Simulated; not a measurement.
Zn₂SnO₄ (Imma) at 2 levels of theory

One geometry, relaxed with PBE; plane waves with PAW potentials, scalar-relativistic. No spin polarisation. Gaps are the least over mesh and band path; pressure is positive in compression.

```cif
data_structure
_symmetry_space_group_name_H-M 'Imma'
_symmetry_Int_Tables_number 74
_cell_length_a 6.0870
_cell_length_b 6.3147
_cell_length_c 8.7998
_cell_angle_alpha 90.000
_cell_angle_beta 90.000
_cell_angle_gamma 90.000
_cell_volume 338.25
loop_
_atom_site_label
_atom_site_type_symbol
_atom_site_symmetry_multiplicity
_atom_site_Wyckoff_symbol
_atom_site_fract_x
_atom_site_fract_y
_atom_site_fract_z
_atom_site_occupancy
Zn1 Zn 4 e 0.00000 0.75000 0.14188 1
Zn2 Zn 4 c 0.25000 0.25000 0.25000 1
Sn1 Sn 4 b 0.50000 0.50000 0.00000 1
O1 O 8 h 0.50000 0.98267 0.76561 1
O2 O 8 i 0.26655 0.75000 0.99943 1
```

```
level  cutoff (eV)  k mesh  gap (eV)  pressure (GPa)
  PBE          420   6×6×6      0.86             0.0
```

Q: What comes out on the same cell with PBEsol?

A:
```json
{"level": "PBEsol", "cutoff (eV)": "420", "k mesh": "6×6×6", "gap (eV)": "0.77", "pressure (GPa)": "-6.1"}
```

The cell was found from a proposed guess, not taken from experiment.

Wall time of the runs with 14 atoms in the input, where recorded: PBEsol single point, 5.1 min; PBE single point, 5.6 min; PBE cell relaxation (2 runs), 91 s to 11 min each. They ran on one thread of Intel Xeon at 2.5 GHz (Skylake/Cascade Lake). The times give a sense of scale, and aren't a controlled comparison. The hosts were shared with other jobs. The program was a development build.
